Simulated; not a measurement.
Level: PBEsol, no spin polarisation; 420 eV; 5×5×5 (shifted by 0.5, 0.5, 0 steps) mesh; fermi-dirac occupations (width 0.1472 eV); the program, fixed geometry.

Computed maps in the lattice plane spanned by a (left to right, 3.77 Å, 11 points from zero) and c (bottom to top, 3.61 Å, 11 points from zero), 90° apart, at height 0.970 along b. The fields are smooth PAW ones with compensation charges, not the true ones near nuclei.

Valence density. Digits on a logarithmic scale: 0 up to 0.03 e/Å³, each further digit a factor of 1.6, 9 from 1.3 e/Å³ up:
```
74344554435
33455555433
34567776433
44689997543
45799999644
45899999754
45799999654
45699998644
97578876547
99556665459
99445555449
```

ELF. Ten even steps from '0' (0.03) to '9' (0.98):
```
20011111100
00122222100
11223332210
12235543211
12256664221
12356665221
12356664221
01345543310
40133333201
96022222108
96012222107
```

Q: The cell is LiPt3. Which atoms lie within 0.2 Å of this plane, and where (fractions of a and c)?

A: Li at (1.00, 0.06), Pt at (0.44, 0.45). The whole cell:
```xyz
4
Lattice="3.7691 0.0000 0.0000 0.0000 3.7700 0.0001 0.0000 0.0001 3.6140" Properties=species:S:1:pos:R:3 pbc="T T T"
Li    3.7540    3.6571    0.2308
Pt    2.0317    2.1980    3.5536
Pt    0.0740    1.5910    1.7840
Pt    1.6549    0.0866    1.6198
```

Origin: a known structure type with other elements, at an estimated volume, so it need not be a known compound. Caveats: the k mesh is coarse if the cell is a metal; atoms or cell far from equilibrium.

Timing: the run behind this (4 atoms in its input) took 51 s on one thread (processor not recorded). The program was a development build.
